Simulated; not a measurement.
**VF2, rutile type: one geometry, two states**

Aim: solve VF2, rutile type (a borrowed structure type, volume estimated) from each of its saved states, at one geometry and mesh, and see which is lowest and how they differ.

Method: DFT, r2SCAN, with U_eff = 4.89 eV on V d, plane waves, PAW.

## 1. The system as given

It takes space group P4_2/mnm (No. 136, tetragonal). The conventional cell has a = 4.821 Å, b = 4.821 Å, c = 3.169 Å, α = 90.00°, β = 90.00°, γ = 90.00°. V (site symmetry mmm) has 6 F at 2.07 Å as nearest neighbours. F (site symmetry m2m) has 3 V at 2.07 Å as nearest neighbours.

Its coordinates follow in the input file.

The states: A, V1 up, V2 up (collinear spin); B, V1 up, V2 down (collinear spin). Each run reads its own saved solution as saved_state.

## 2. State A: the run

Contents of input.yaml:

```yaml
crystal:
  lattice:
    - [4.82126387, 0.0, 0.0]
    - [0.0, 4.82126387, 0.0]
    - [0.0, 0.0, 3.16926589]
  atoms:
    - { symbol: V, position: [0.0, 0.0, 0.0], spin: 3.0 }
    - { symbol: V, position: [0.5, 0.5, 0.5], spin: 3.0 }
    - { symbol: F, position: [0.304, 0.304, 0.0] }
    - { symbol: F, position: [0.696, 0.696, 0.0] }
    - { symbol: F, position: [0.804, 0.196, 0.5] }
    - { symbol: F, position: [0.196, 0.804, 0.5] }
kpoints:
  mp_grid: { grid: [5, 5, 7], shift: [0, 0, 0] }
  band_path:
    path:
      - [0.0, 0.0, 0.0]
      - [0.0, 0.5, 0.0]
      - [0.5, 0.5, 0.0]
      - [0.0, 0.0, 0.0]
      - [0.0, 0.0, 0.5]
      - [0.0, 0.5, 0.5]
      - [0.5, 0.5, 0.5]
      - [0.0, 0.0, 0.5]
      - [0.0, 0.5, 0.0]
      - [0.0, 0.5, 0.5]
      - [0.5, 0.5, 0.0]
    npoints: 6
magnetization:
  spin_polarized: true
scf:
  occupations: { method: fermi_dirac }
  lower_state_search: "off"
  max_iter: 200
hamiltonian:
  pseudopotentials: { kind: paw }
  xc: r2scan
  hubbard:
    projectors: all-electron-ortho-atomic
    sites: [{ species: V, l: d, u_eff: 4.89 }]
basis:
  ecutwfc: 500
  fft_grid_basis: typed
output:
  forces: true
  stress: true
  eigenvalues: true
  bader: true
  populations: true
  elf: true
  write_potential: true
  volumetric_format: npy
  dos:
    e_range: [-12, 8]
    de: 0.05
    projected: { site_lists: { F: [F], V: [V] } }
checkpoint:
  read: saved_state
```

## 4. State B: the run

input.yaml, as its differences from that of step 2:

```diff
@@ -7,3 +7,3 @@
     - { symbol: V, position: [0.0, 0.0, 0.0], spin: 3.0 }
-    - { symbol: V, position: [0.5, 0.5, 0.5], spin: 3.0 }
+    - { symbol: V, position: [0.5, 0.5, 0.5], spin: -3.0 }
     - { symbol: F, position: [0.304, 0.304, 0.0] }
@@ -14,16 +14,2 @@
   mp_grid: { grid: [5, 5, 7], shift: [0, 0, 0] }
-  band_path:
-    path:
-      - [0.0, 0.0, 0.0]
-      - [0.0, 0.5, 0.0]
-      - [0.5, 0.5, 0.0]
-      - [0.0, 0.0, 0.0]
-      - [0.0, 0.0, 0.5]
-      - [0.0, 0.5, 0.5]
-      - [0.5, 0.5, 0.5]
-      - [0.0, 0.0, 0.5]
-      - [0.0, 0.5, 0.0]
-      - [0.0, 0.5, 0.5]
-      - [0.5, 0.5, 0.0]
-    npoints: 6
 magnetization:
```

(Steps that only read results are left out.)

Q: Predict the outcome of this session. Wanted: for each run, free energy; largest site moment; size of the net moment; gap; pressure; largest force.

**Answer**, as computed:

```
state  free energy (meV/atom)  largest site moment (μB)  size of the net moment (μB/cell)  gap (eV)  pressure (GPa)  largest force (eV/Å)  SCF cycles
    A                     0.0                      2.30                              6.00      3.54             7.0                  0.12           8
    B                     1.2                      2.29                              0.00      4.60             6.9                  0.12           7
```

State A lies lowest, 1.2 meV per atom under state B. Gaps that take in a band path and gaps read on the mesh alone aren't sampled alike. Every run converged, so convergence alone does not show that a state is the lowest.

Time and hardware: of two timed runs behind this (inputs of 6 atoms), the shorter needed 79 s of wall time and the longer 82 s, on one thread (processor not recorded). The program was a development build.
